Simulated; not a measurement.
# SiC (Fm-3m): further runs

One crystal, SiC, is run at these levels: PBE+D3(BJ), PBE+D4, BLYP+D3(BJ), BLYP+D4; tasks: relaxation of cell and atoms.

Program: an electronic-structure code. These are calculated values, not measurements. Logs are shortened: lines on timing, memory, paths and dates and some standing lists are left out, and cuts for length are marked.

## 1. Starting point

The structure is cubic, space group Fm-3m (No. 225). The conventional cell has a = 4.835 Å, b = 4.835 Å, c = 4.835 Å, α = 90.00°, β = 90.00°, γ = 90.00°. Si (site symmetry m-3m) is surrounded by 6 C at 2.42 Å. C (site symmetry m-3m) is surrounded by 6 Si at 2.42 Å.

The cell was built by a generator and needn't be a form met in nature.

## 2. Relaxation of cell and atoms, PBE+D3(BJ)

File input.yaml:

```yaml
crystal:
  lattice:
    - [0.0, 2.41751191, 2.41751191]
    - [2.41751191, 0.0, 2.41751191]
    - [2.41751191, 2.41751191, 0.0]
  atoms:
    - { symbol: Si, position: [0.0, 0.0, 0.0] }
    - { symbol: C, position: [0.5, 0.5, 0.5] }
hamiltonian:
  xc: pbe
  pseudopotentials: { kind: paw }
  dispersion: d3bj
kpoints:
  mp_grid: { grid: [10, 10, 10] }
scf:
  occupations: { method: fermi_dirac, width: 0.05 }
output:
  forces: true
  stress: true
  eigenvalues: true
relax:
  f_tol: 0.01
  max_steps: 40
  cell: { stress_tol: 0.05 }
```

Potentials or basis: built-in PAW.

Launch:

```sh
$ dft run input.yaml --threads 2 --pin off --max-ram 5632MiB --backend cpu --events-out ev --progress --plain --runs-dir out
```

Output:

```text
Warning: RAYON_NUM_THREADS=2 ignored (pool sized by the plan → 2); use --threads N
Engine: dft, aarch64-unknown-linux-gnu
Pseudopotentials: kind: paw
Pseudopotential: Si, paw, valence charge 4, recommended cutoff 420 eV (normal), Si.paw
Pseudopotential: C, paw, valence charge 4, recommended cutoff 420 eV (normal), C.paw
Functional definition: PBE
  parameter kappa = 0.804
  parameter beta = 0.06672455060314922
  exchange = pbe_x(kappa = kappa, mu = beta*pi^2/3)
  correlation = pbe_c(beta = beta)
Crystal: 2 atoms, lattice volume = 28.258 Å³
Basis set: ecut = 420 eV, 537 PW (Γ), exchange–correlation on 48×48×48 points (8 copies of the dense FFT grid, shifted against one another)
Bands: 8, of which v1, the nominal top of the filled ones, is band 4 counted from 1 (3 counted from 0)
Symmetry: 48 space group operations
Space group: Fm-3m (ITA 225), of the structure as read, at distance tolerance 3.0e-5 Å
k-points: 47 of 1000
Non-local potential: Si, projectors of the file, l = 0: 2, l = 1: 2, l = 2: 2
Non-local potential: C, projectors of the file, l = 0: 2, l = 1: 2, l = 2: 1
PAW form: soft (Blöchl's): semilocal exchange-correlation on the pseudo side does not see the compensation charge
PAW one-centre angular grid: Si, 110 points (default); XC on 64 Gauss nodes
PAW one-centre angular grid: C, 110 points (default); XC on 64 Gauss nodes
Initial density: superposition of atomic densities (neutral atoms: chi_scale 0, normalization atom), corrected by the library's trained network
Initial wavefunctions: pseudopotential atomic-orbital guess
Functional: x = pbe(κ = 0.804, μ = 0.2195149727645171), c = pbe(β = 0.06672455060314922)
SCF iter   1: F=—  HF=-884.020110 eV  |F-HF|=—  |Δ(HF+E_count)|=         —  Δρ=1.98e-3  dr2=8.91e-4  ethr=1.77e-3  ⟨swp⟩=5.7  Hψ=2928  notcnv=0
preconditioner: auto → none  [metal: Δε(μ)=0.067 eV  Ē_g=10.003 eV  σ=0.050 eV  W_gap=0.31  n_scr=0 (ndim 8)  ℏωp=19.8 eV  f_vac=0.000  D(μ)=0.89/eV (n_scr^D=8)]
SCF iter   2: F=—  HF=-884.019602 eV  |F-HF|=—  |Δ(HF+E_count)|=   5.07e-4  Δρ=9.95e-4  dr2=2.50e-4  ethr=1.11e-5  ⟨swp⟩=1.7  Hψ=809  notcnv=0
SCF iter   3: F=—  HF=-884.019663 eV  |F-HF|=—  |Δ(HF+E_count)|=   6.09e-5  Δρ=2.22e-4  dr2=2.26e-5  ethr=3.12e-6  ⟨swp⟩=2.2  Hψ=529  notcnv=0
SCF iter   4: F=—  HF=-884.019662 eV  |F-HF|=—  |Δ(HF+E_count)|=   1.38e-6  Δρ=8.99e-5  dr2=3.15e-6  ethr=2.82e-7  ⟨swp⟩=1.0  Hψ=377  notcnv=0
iter 5 did not close the SCF: its close was put off for the readings that it lacked (scf_convergence_deferred on its scf_iter line)
SCF iter   5: F=-884.019661 eV  HF=-884.019661 eV  |F-HF|=1.27e-9  |Δ(HF+E_count)|=   6.35e-7  Δρ=3.75e-6  dr2=3.28e-9  ethr=3.93e-8  ⟨swp⟩=2.2  Hψ=506  notcnv=0
SCF iter   6: F=-884.019661 eV  HF=-884.019661 eV  |F-HF|=1.33e-9  |Δ(HF+E_count)|=  3.34e-10  Δρ=2.19e-6  dr2=2.01e-9  ethr=4.10e-11  ⟨swp⟩=1.6  Hψ=1195  notcnv=0
WARN: dispersion: an atom stands within reach of a switch of its C6 between two reference coordination numbers of its element: through that C6 alone, e_disp changes by 0.025 eV or more while the distances to its neighbours run over a stretch of 0.05 Å that contains this geometry (sites counted from 0 in the run's list of atoms or, in a supercell that it derives, in that cell's: here a list of 2) — site 0 (Si): coordination number 3.284 (about 2.70 to 3.87 with every neighbour 0.05 Å farther or nearer), switch near 3.404 between the references 2.941 (weight 0.71) and 3.868 (weight 0.29), e_disp changing by some 0.11 eV. This is how the published method behaves, and the energy and the forces stay consistent. Where you compare this geometry's total energy with another's, compare their components.e_disp too, and, where the geometries are yours to choose, keep both on one side of the switch, which a site's coordination number tells: a relaxation that ends in reach of it can search the other side under relax.adjacent_minimum: search, except where no move that the cell, the constraints and the symmetry allow carries the atom there
SCF 1 converged in 6 iterations: F = -884.019661 eV  dr2 = 2.01e-9
relax step   1: F+E_penalty+E_count = -884.01966112 eV  Δ(F+E_penalty+E_count) = +0.000e0 eV  max|allowed force component| = 1.865e-30 eV/Å  Δτ_max = 0.0000 Å  P = -27.017 GPa  Ω = 28.258 Å³  (6 SCF iters, dr2 threshold 1.00e-7 eV, accepted)
Crystal: 2 atoms, lattice volume = 24.323 Å³
Basis set: ecut = 420 eV, 531 PW (Γ), exchange–correlation on 48×48×48 points (8 copies of the dense FFT grid, shifted against one another)
Initial density: handed on by an earlier stage of this run
Initial wavefunctions: those handed on with the density
iter 1 solved again at ethr=2.08e-3 eV; its pass at ethr=3.10e-3 eV (dr2=1.66e-1 eV) is discarded
SCF iter   1: F=—  HF=-884.921820 eV  |F-HF|=—  |Δ(HF+E_count)|=         —  Δρ=2.19e-2  dr2=1.67e-1  ethr=2.08e-3  ⟨swp⟩=1.0  Hψ=3439  notcnv=0
preconditioner: auto → none  [metal: Δε(μ)=0.013 eV  Ē_g=11.241 eV  σ=0.050 eV  W_gap=0.07  n_scr=0 (ndim 8)  ℏωp=21.3 eV  f_vac=0.000  D(μ)=0.80/eV (n_scr^D=8)]
SCF iter   2: F=—  HF=-884.887596 eV  |F-HF|=—  |Δ(HF+E_count)|=   3.42e-2  Δρ=8.43e-3  dr2=2.49e-2  ethr=2.08e-3  ⟨swp⟩=2.0  Hψ=465  notcnv=0
SCF iter   3: F=—  HF=-884.882157 eV  |F-HF|=—  |Δ(HF+E_count)|=   5.44e-3  Δρ=5.83e-4  dr2=4.84e-5  ethr=3.11e-4  ⟨swp⟩=2.7  Hψ=682  notcnv=0
SCF iter   4: F=—  HF=-884.882191 eV  |F-HF|=—  |Δ(HF+E_count)|=   3.38e-5  Δρ=3.33e-5  dr2=2.69e-7  ethr=6.05e-7  ⟨swp⟩=2.6  Hψ=588  notcnv=0
iter 5 did not close the SCF: its close was put off for the readings that it lacked (scf_convergence_deferred on its scf_iter line)
[... 75 lines left out ...]
basis re-selected at this cell: Δ(F+E_penalty+E_count) = +2.694e-3 eV, ΔP = -0.275 GPa vs the last step (what re-selecting the basis moved, of the pressure what is left beyond the Pulay correction that the steps carried, after the strain that the cell walked since its last selection, with what the two solves' SCF thresholds leave and, on support functions, any second-order correction that the steps lacked; it is no measure of the basis error at this ecutwfc). The dense FFT grid was sized anew with the basis: this SCF ran on 20×20×20 points, the steps before it on 24×24×24, so part of this shift can come from that change (see relax.cell in the input reference). This SCF's stress stands 2.83e-1 GPa from its target on what of the cell is left free (relax.cell.stress_tol is 5.00e-2 GPa) and its largest allowed force component is 2.48e-30 eV/Å (relax.f_tol is 1.00e-2 eV/Å): not within both, so this SCF does not close the relaxation
Crystal: 2 atoms, lattice volume = 16.205 Å³
iter 1 solved again at ethr=2.55e-7 eV; its pass at ethr=3.10e-3 eV (dr2=2.04e-5 eV) is discarded
SCF iter   1: F=—  HF=-886.440511 eV  |F-HF|=—  |Δ(HF+E_count)|=         —  Δρ=3.37e-4  dr2=2.04e-5  ethr=2.55e-7  ⟨swp⟩=1.0  Hψ=2894  notcnv=0
preconditioner: auto → none  [metal: Δε(μ)=0.074 eV  Ē_g=15.318 eV  σ=0.050 eV  W_gap=0.32  n_scr=0 (ndim 8)  ℏωp=26.1 eV  f_vac=0.000  D(μ)=0.30/eV (n_scr^D=0)]
SCF iter   2: F=—  HF=-886.440500 eV  |F-HF|=—  |Δ(HF+E_count)|=   1.10e-5  Δρ=8.18e-5  dr2=8.89e-7  ethr=2.55e-7  ⟨swp⟩=2.4  Hψ=541  notcnv=0
SCF iter   3: F=-886.440500 eV  HF=-886.440500 eV  |F-HF|=3.70e-9  |Δ(HF+E_count)|=   2.91e-7  Δρ=2.15e-5  dr2=3.88e-8  ethr=2.50e-9  ⟨swp⟩=5.0  Hψ=1924  notcnv=0
SCF 9 converged in 3 iterations: F = -886.440500 eV  dr2 = 3.88e-8
relax step   9: F+E_penalty+E_count = -886.44049962 eV  Δ(F+E_penalty+E_count) = -4.990e-5 eV  max|allowed force component| = 2.810e-30 eV/Å  Δτ_max = 0.0000 Å  P = +0.006 GPa  Ω = 16.205 Å³  energy of the carried Pulay correction = +3.403e-5 eV  (3 SCF iters, dr2 threshold 2.00e-7 eV, accepted)
iter 1 solved again at ethr=1.89e-8 eV; its pass at ethr=3.10e-3 eV (dr2=1.51e-6 eV) is discarded
SCF iter   1: F=—  HF=-886.440475 eV  |F-HF|=—  |Δ(HF+E_count)|=         —  Δρ=2.18e-5  dr2=3.93e-8  ethr=1.89e-8  ⟨swp⟩=3.1  Hψ=3989  notcnv=0
preconditioner: auto → none  [metal: Δε(μ)=0.074 eV  Ē_g=15.317 eV  σ=0.050 eV  W_gap=0.32  n_scr=0 (ndim 8)  ℏωp=26.1 eV  f_vac=0.000  D(μ)=0.30/eV (n_scr^D=0)]
SCF iter   2: F=—  HF=-886.440468 eV  |F-HF|=—  |Δ(HF+E_count)|=   6.64e-6  Δρ=1.11e-5  dr2=1.00e-8  ethr=4.91e-10  ⟨swp⟩=1.9  Hψ=481  notcnv=0
SCF iter   3: F=—  HF=-886.440468 eV  |F-HF|=—  |Δ(HF+E_count)|=  3.92e-10  Δρ=7.37e-7  dr2=7.97e-11  ethr=1.25e-10  ⟨swp⟩=2.0  Hψ=557  notcnv=0
SCF iter   4: F=-886.440468 eV  HF=-886.440468 eV  |F-HF|=4.55e-13  |Δ(HF+E_count)|=  1.75e-11  Δρ=2.69e-7  dr2=4.96e-12  ethr=1.00e-12  ⟨swp⟩=5.4  Hψ=1484  notcnv=0
SCF 10 converged in 4 iterations: F = -886.440468 eV  dr2 = 4.96e-12
relax step  10: F+E_penalty+E_count = -886.44046833 eV  Δ(F+E_penalty+E_count) = +3.129e-5 eV  max|allowed force component| = 2.071e-30 eV/Å  Δτ_max = 0.0000 Å  P = +0.003 GPa  Ω = 16.205 Å³  stress off target by 3.22e-3 GPa  SCF on the basis re-selected at this cell (its energy is not comparable with the rows above)  (4 SCF iters)
basis re-selected at this cell: Δ(F+E_penalty+E_count) = +3.129e-5 eV, ΔP = -0.003 GPa vs the last step (what re-selecting the basis moved, of the pressure what is left beyond the Pulay correction that the steps carried, after the strain that the cell walked since its last selection, with what the two solves' SCF thresholds leave and, on support functions, any second-order correction that the steps lacked; it is no measure of the basis error at this ecutwfc). This SCF's stress stands 3.22e-3 GPa from its target on what of the cell is left free (relax.cell.stress_tol is 5.00e-2 GPa) and its largest allowed force component is 2.07e-30 eV/Å (relax.f_tol is 1.00e-2 eV/Å): within both
SCF converged after 4 iterations
Free energy (F): -886.440468 eV
Harris-Foulkes:  -886.440468 eV  (|F-HF|=4.55e-13)
Internal energy: -886.437877 eV  (E = F + TS)
E sigma→0 (E₀):  -886.439173 eV
Entropy (-TS):   -0.002591 eV (-1.296 meV/atom)
Fermi energy:    14.532236 eV
--- Per-component energies (eV) ---
  E_band       = 57.327943
  E_kinetic    = 141.103893
  E_local      = -51.526986  (includes V_loc(G=0)·N_el)
  E_nonlocal   = 49.816156
  E_hartree    = 19.337506
  E_xc         = -107.050931
  E_vxc        = -111.637326  (∫ρ·V_xc dr)
  E_paw        = -611.884875  (= ΣΔE_a)
  E_vpaw       = -9.102828  (= ΣTr[D̂ρ^β])
  E_aug_tail   = 0.000011  (compensation charges beyond the density's cutoff)
  E_ewald      = -325.467721
  E_disp       = -0.764929  (pairwise vdW)
  E_smearing   = -0.002591  (= −TS)
  E_closure    = -0.000000  (closes the sum)
  Σ components = -886.440468   (vs F -886.440468, Δ=0.00e0)
--- Forces (eV/Å), atoms counted from 1 ---
  atom   1  Si    -0.00000000    -0.00000000     0.00000000
  atom   2  C      0.00000000     0.00000000     0.00000000
  max |Σ_I F_I| component: 3.75e-30 eV/Å
--- Stress (GPa, compression-positive) ---
        0.003220       0.000000       0.000000
        0.000000       0.003220       0.000000
        0.000000      -0.000000       0.003220
  P = ⅓ Tr σ = 0.0032 GPa (0.032 kbar)
--- Band table (eV; the first three rows and the last of 47) ---
  k-point 0: bands = ["-4.2134", "14.5270", "14.5270", "14.5270", "22.4168", "23.4645", "23.4645", "23.4645"]
  k-point 1: bands = ["-3.9663", "13.2372", "14.3727", "14.3727", "22.4391", "23.5893", "23.8205", "23.8205"]
  k-point 2: bands = ["-3.2292", "10.4902", "14.0306", "14.0306", "21.6088", "22.8074", "22.8074", "24.9704"]
  k-point 46: bands = ["3.4773", "5.7558", "7.2426", "7.5512", "18.4902", "22.3046", "23.5747", "26.3998"]
--- Relaxed structure (8 steps of the walk, 8 accepted, 2 SCFs on fresh bases) ---
  F+E_penalty+E_count = -886.44046833 eV   max|allowed force component| = 2.071e-30 eV/Å   (the final SCF, on the basis selected at the relaxed cell)
  cell:  # Å, volume = 16.2045 Å³
    - [3.1846128348608607e-34, 2.0084856424654447, 2.0084856424654447]
    - [2.0084856424654447, 1.2069346191792131e-33, 2.0084856424654447]
    - [2.0084856424654447, 2.0084856424654447, -6.273987812330875e-34]
  atoms:
    - { symbol: Si, position: [-7.001876011957301e-37, 7.001876012004709e-37, 7.00187601201662e-37] }
    - { symbol: C, position: [0.5, 0.5, 0.5] }
```

Run time: 4 s. Hardware: 2 threads of Arm Neoverse V2, shared host; peak memory 0.28 GiB.

What came out:

| Property | Result |
| --- | --- |
| Free energy | -886.4405 eV |
| Relaxed volume | 8.10 Å³/atom |
| Relaxed cell | a = 2.840 Å, b = 2.840 Å, c = 2.840 Å, α = 60.00°, β = 60.00°, γ = 60.00° |
| Space group after relaxing (to 0.05 Å) | Fm-3m (No. 225) |
| Energy gained by relaxing | 1210.4 meV/atom |
| Ionic steps | 10 |
| Pressure after relaxing | 0.0 GPa |
| Band gap on the k mesh | none (metal or under the smearing width) |

Step by step:
```tsv
step	energy change (eV)	largest force (eV/Å)	volume (Å³)
1	0.0000	0.0000	28.26
2	-0.8625	0.0000	24.32
3	-1.7534	0.0000	20.77
4	-2.3462	0.0000	17.58
5	-2.4027	0.0000	15.58
6	-2.4234	0.0000	16.25
7	-2.4235	0.0000	16.22
8	-2.4208	0.0000	16.22
9	-2.4208	0.0000	16.20
10	-2.4208	0.0000	16.20
```

Final structure:
```cif
data_structure
_symmetry_space_group_name_H-M 'P 1'
_symmetry_Int_Tables_number 1
_cell_length_a 2.8404
_cell_length_b 2.8404
_cell_length_c 2.8404
_cell_angle_alpha 60.000
_cell_angle_beta 60.000
_cell_angle_gamma 60.000
_cell_volume 16.20
loop_
_atom_site_label
_atom_site_type_symbol
_atom_site_fract_x
_atom_site_fract_y
_atom_site_fract_z
_atom_site_occupancy
Si1 Si 0.00000 0.00000 0.00000 1
C1 C 0.50000 0.50000 0.50000 1
```

Caveat: the volume moved by over 15 %; the plane-wave basis is chosen anew once the cell has moved, so the energies of steps on either side of that aren't comparable; pairwise dispersion overbinds metals, which lowers pressure and volume.

## 3. Relaxation of cell and atoms, PBE+D4

Changes to input.yaml since step 2:

```diff
@@ -11,3 +11,3 @@
   pseudopotentials: { kind: paw }
-  dispersion: d3bj
+  dispersion: d4
 kpoints:
@@ -20,2 +20,6 @@
   eigenvalues: true
+  write_density: true
+  write_potential: true
+  elf: true
+  volumetric_format: npy
 relax:
```

Potentials or basis: built-in PAW.

Launch:

```sh
$ dft run input.yaml --threads 2 --pin off --max-ram 5632MiB --backend cpu --events-out ev --progress --plain --runs-dir out
```

Run time: 7.4 s. Hardware: 2 threads of Arm Neoverse V2, shared host; peak memory 0.28 GiB.

Results (log left out):

```
Free energy                            : -886.4646 eV
Relaxed volume                         : 8.13 Å³/atom
Relaxed cell                           : a = 2.844 Å, b = 2.844 Å, c = 2.844 Å, α = 60.00°, β = 60.00°, γ = 60.00°
Space group after relaxing (to 0.05 Å) : Fm-3m (No. 225)
Energy gained by relaxing              : 1183.1 meV/atom
Ionic steps                            : 11
Pressure after relaxing                : 0.0 GPa
Band gap on the k mesh                 : none (metal or under the smearing width)
```

The path:
| step | energy change (eV) | largest force (eV/Å) | volume (Å³) |
| --- | --- | --- | --- |
| 1 | 0.0000 | 0.0000 | 28.26 |
| 2 | -0.8426 | 0.0000 | 24.32 |
| 3 | -1.7139 | 0.0000 | 20.77 |
| 4 | -2.2976 | 0.0000 | 17.58 |
| 5 | -2.3506 | 0.0000 | 15.67 |
| 6 | -2.3688 | 0.0000 | 16.32 |
| 7 | -2.3689 | 0.0000 | 16.28 |
| 8 | -2.3689 | 0.0000 | 16.28 |
| 9 | -2.3662 | 0.0000 | 16.28 |
| 10 | -2.3663 | 0.0000 | 16.26 |
| 11 | -2.3662 | 0.0000 | 16.26 |

Final structure:
```
Si C
1.0
     0.00000    2.01069    2.01069
     2.01069    0.00000    2.01069
     2.01069    2.01069    0.00000
Si C
1 1
Direct
  0.00000 0.00000 0.00000
  0.50000 0.50000 0.50000
```

Levels at points of the mesh, in eV from the Fermi level:
```
             k point  band 2  band 3  band 4  band 5  band 6  band 7
  (0.00, 0.00, 0.00)    0.00    0.00    0.00    7.83    8.94    8.94
 (0.00, 0.00, -0.50)  -11.70   -1.10   -1.10    5.37    5.37    6.03
(0.00, -0.50, -0.50)   -9.99   -4.38   -4.38   -0.79    2.44   15.14
```

Caveat: the volume moved by over 15 %; the plane-wave basis is chosen anew once the cell has moved, so the energies of steps on either side of that aren't comparable; pairwise dispersion overbinds metals, which lowers pressure and volume.

[end of part 1 of 2]
